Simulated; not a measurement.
This guess for GeAs₄ is about to be relaxed.

```cif
data_structure
_symmetry_space_group_name_H-M 'P-3m1'
_symmetry_Int_Tables_number 164
_cell_length_a 3.8000
_cell_length_b 3.8000
_cell_length_c 17.5000
_cell_angle_alpha 90.000
_cell_angle_beta 90.000
_cell_angle_gamma 120.000
_cell_volume 218.84
loop_
_atom_site_label
_atom_site_type_symbol
_atom_site_symmetry_multiplicity
_atom_site_Wyckoff_symbol
_atom_site_fract_x
_atom_site_fract_y
_atom_site_fract_z
_atom_site_occupancy
Ge1 Ge 2 c 0.00000 0.00000 0.07030 1
As1 As 2 d 0.66667 0.33333 0.86490 1
As2 As 2 d 0.66667 0.33333 0.26430 1
As3 As 2 c 0.00000 0.00000 0.33570 1
As4 As 2 d 0.33333 0.66667 0.46490 1
```

Method: DFT PBE, scalar-relativistic, plane waves, PAW. Cutoff 420 eV, Gaussian smearing, Γ-centred meshes. Cell and atoms relax first on a coarse mesh, the cell is then made exact in the group found at 0.06 to 0.08 Å, and last on a converged mesh; the steps can't lower the symmetry of their start. No spin polarisation.

A guess keeps its type if space group and coordination stay and the shape of the cell changes little (axis ratios within about 15 %, angles within 6°); the volume may change.

Problem. Does this structure survive the relaxation?

Solution. It keeps its type. The symmetry stays P-3m1 (No. 164). The volume per atom grows by 6.4 %, from 21.9 to 23.3 Å³. The shortest distance goes from 2.46 Å (Ge–Ge) to 2.48 Å (Ge–As). The ratio c/a of the conventional cell changes by a factor of 1.04. Counting neighbours within 15 % of an atom's shortest distance, the start has As 3, Ge 4 and the end As 3, Ge 4.

The last run used a 12×12×2 mesh (in the run's order of axes) for its 10-atom cell and Gaussian smearing of 0.10 eV. No dispersion correction is applied, so the spacing and binding between layers, chains or molecules are poorly described. A later test with randomly moved atoms came back to the same energy, though modes that don't fit the test's cell weren't probed.

Cost: of two of the runs behind this (PBE cell relaxation; inputs of 10 atoms), the shorter took 26 s of wall time and the longer 4.4 min, on one thread of Intel Xeon Platinum 8488C (Sapphire Rapids). Launch command: `dft run input.yaml --threads 1 --pin off --max-ram 2560MiB --backend cpu --events-out ev --progress --plain --runs-dir out`. The hosts were shared, and the program was a development build.
